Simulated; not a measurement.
The system is IrRu.

```
Ru Ir
1.0
     2.75769    0.00000    0.00000
     0.00000    2.75769    0.00000
     0.00000    0.00000    3.89974
Ru Ir
1 1
Direct
  0.00000 0.00000 0.00000
  0.50000 0.50000 0.50000
```

The cell was built by a generator and needn't be a form met in nature.

| Quantity | Value |
| --- | --- |
| Program | unnamed code |
| Task | relaxation of cell and atoms |
| Functional | PBEsol0 |
| Potentials or basis | built-in PAW |
| Cutoff | 420 eV (not typed: the program's choice for these potentials) |
| k mesh | 5 × 5 × 4 |
| Occupations | fermi-dirac, width 0.05 eV |
| Spin | no spin polarisation |

At the start: volume 14.83 Å³/atom.

Question: How do energy, volume and symmetry change on relaxing?

Answer: It ends after 8 steps and the volume is 13.30 Å³/atom (-10.3 %); space group P4/mmm (No. 123, to 0.05 Å).

Step by step:
```csv
step,energy change (eV),largest force (eV/Å),volume (Å³)
1,0.0000,0.0000,29.66
2,-0.3231,0.0000,25.68
3,-0.3633,0.0000,26.81
4,-0.3655,0.0000,26.60
5,-0.3655,0.0000,26.60
6,-0.3641,0.0000,26.60
7,-0.3641,0.0000,26.60
8,-0.3641,0.0000,26.60
```

Final structure:
```
CELL_PARAMETERS angstrom
2.65173 0.00000 0.00000
0.00000 2.65173 0.00000
0.00000 0.00000 3.78278
ATOMIC_POSITIONS crystal
Ru 0.00000 0.00000 0.00000
Ir 0.50000 0.50000 0.50000
```

Caveat: the k mesh is coarse (spacing up to 0.46 Å⁻¹), so the values aren't converged, least of all with exact exchange; the plane-wave basis is chosen anew once the cell has moved, so the energies of steps on either side of that aren't comparable; the PAW data sets come from PBE, with cores solved anew for the run's functional, which leaves a small shift of forces and pressure.

Cost: the PBEsol0 cell relaxation behind this (2 atoms in its input) took 65 s of wall time on one NVIDIA H100 GPU, with 2 threads of AMD EPYC 7R13 (Zen 3). The host was shared with other jobs. The program was a development build.
